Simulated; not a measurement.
An input:

```yaml
crystal:
  lattice:
    - [4.0641367174, 0.0, 0.0]
    - [-2.0320683587, 3.5196456417, 0.0]
    - [0.0, 0.0, 6.6734883475]
  atoms:
    - { symbol: Ca, position: [0.3333333333, 0.6666666667, 0.25] }
    - { symbol: Ca, position: [0.6666666667, 0.3333333333, 0.75] }
hamiltonian:
  xc: revpbe
  pseudopotentials:
    kind: paw
    paw:
      Ca: "pseudopotentials/Ca.paw"
basis:
  ecutwfc: 420
  fft_grid_basis: typed
kpoints:
  mp_grid: { grid: [10, 10, 6], shift: [0, 0, 0] }
magnetization:
  spin_polarized: false
scf:
  occupations: { method: fermi_dirac, width: 0.1 }
  lower_state_search: "off"
output:
  stress: true
```

and its output:

```
Engine: dft, aarch64-unknown-linux-gnu
Pseudopotentials: kind: paw
Pseudopotential: Ca, paw, valence charge 10, recommended cutoff 420 eV (normal) 
Functional definition: revPBE
  parameter kappa = 1.245
  parameter beta = 0.06672455060314922
  exchange = pbe_x(kappa = kappa, mu = beta*pi^2/3)
  correlation = pbe_c(beta = beta)
Crystal: 2 atoms, lattice volume = 95.460 Å³
Basis set: ecut = 420 eV, 1823 PW (Γ)
Bands: 14, of which v1, the nominal top of the filled ones, is band 10 counted from 1 (9 counted from 0)
Symmetry: 24 space group operations
Space group: P63/mmc (ITA 194), of the structure as read, at distance tolerance 4.6e-5 Å
k-points: 56 of 600
Non-local potential: Ca, projectors of the file, l = 0: 3, l = 1: 2, l = 2: 2
PAW form: soft (Blöchl's): semilocal exchange-correlation on the pseudo side does not see the compensation charge
PAW frozen core: Ca, regenerated for the run's functional, and the local potential with it (the file was generated under x = pbe(κ = 0.804, μ = 0.2195149727645171), c = pbe(β = 0.06672455060314922))
PAW one-centre angular grid: Ca, 110 points (default); XC on 64 Gauss nodes
Initial density: superposition of atomic densities (neutral atoms: chi_scale 0, normalization atom), corrected by the library's trained network
Initial wavefunctions: pseudopotential atomic-orbital guess
Functional: x = revpbe(κ = 1.245, μ = 0.2195149727645171), c = pbe(β = 0.06672455060314922)
SCF iter   1: F=—  HF=-3639.970113 eV  |F-HF|=—  |Δ(HF+E_count)|=         —  Δρ=1.48e-3  dr2=3.47e-3  ethr=1.77e-3  ⟨swp⟩=7.3  Hψ=11555  notcnv=0
automatic band count: the SCF goes on with 18 bands, as 14 were too few: the levels above may hold too much charge
SCF iter   2: F=—  HF=-3639.970953 eV  |F-HF|=—  |Δ(HF+E_count)|=   8.40e-4  Δρ=9.79e-4  dr2=1.73e-3  ethr=1.74e-5  ⟨swp⟩=1.2  Hψ=1473  notcnv=0
SCF iter   3: F=—  HF=-3639.971070 eV  |F-HF|=—  |Δ(HF+E_count)|=   1.17e-4  Δρ=2.22e-4  dr2=1.16e-4  ethr=8.64e-6  ⟨swp⟩=1.0  Hψ=1008  notcnv=0
SCF iter   4: F=—  HF=-3639.971049 eV  |F-HF|=—  |Δ(HF+E_count)|=   2.07e-5  Δρ=5.91e-5  dr2=1.10e-6  ethr=5.82e-7  ⟨swp⟩=2.2  Hψ=1231  notcnv=0
SCF iter   5: F=—  HF=-3639.971051 eV  |F-HF|=—  |Δ(HF+E_count)|=   1.41e-6  Δρ=5.80e-6  dr2=3.93e-8  ethr=5.48e-9  ⟨swp⟩=2.5  Hψ=1583  notcnv=0
SCF iter   6: F=-3639.971051 eV  HF=-3639.971051 eV  |F-HF|=1.46e-9  |Δ(HF+E_count)|=   1.80e-8  Δρ=1.50e-6  dr2=2.89e-9  ethr=1.97e-10  ⟨swp⟩=1.8  Hψ=3008  notcnv=0
SCF 1 converged in 6 iterations: F = -3639.971051 eV  dr2 = 2.89e-9
SCF converged after 6 iterations
Free energy (F): -3639.971051 eV
Harris-Foulkes:  -3639.971051 eV  (|F-HF|=1.46e-9)
Internal energy: -3639.884932 eV  (E = F + TS)
E sigma→0 (E₀):  -3639.927991 eV
Entropy (-TS):   -0.086119 eV (-43.060 meV/atom)
Fermi energy:    4.246836 eV
--- Per-component energies (eV) ---
  E_band       = -370.165751
  E_kinetic    = 549.203556
  E_local      = -1769.803489  (includes V_loc(G=0)·N_el)
  E_nonlocal   = 125.370122
  E_hartree    = 595.402954
  E_xc         = -271.842425
  E_vxc        = -337.811554  (∫ρ·V_xc dr)
  E_paw        = -1721.633839  (= ΣΔE_a)
  E_vpaw       = -127.930485  (= ΣTr[D̂ρ^β])
  E_aug_tail   = -0.000013  (compensation charges beyond the density's cutoff)
  E_ewald      = -1146.506983
  E_core_change = -0.074816  (= ΣΔE_core)
  E_smearing   = -0.086119  (= −TS)
  E_closure    = 0.000000  (closes the sum)
  Σ components = -3639.971051   (vs F -3639.971051, Δ=0.00e0)
--- Stress (GPa, compression-positive) ---
       -1.074729      -0.000000       0.000000
        0.000000      -1.074729       0.000000
        0.000000       0.000000      -1.152740
  P = ⅓ Tr σ = -1.1007 GPa (-11.007 kbar)
```

Run time: the revPBE equation of state behind this (2 atoms in its input) took 1.9 s of wall time on 2 threads (processor not recorded). The program was a development build.
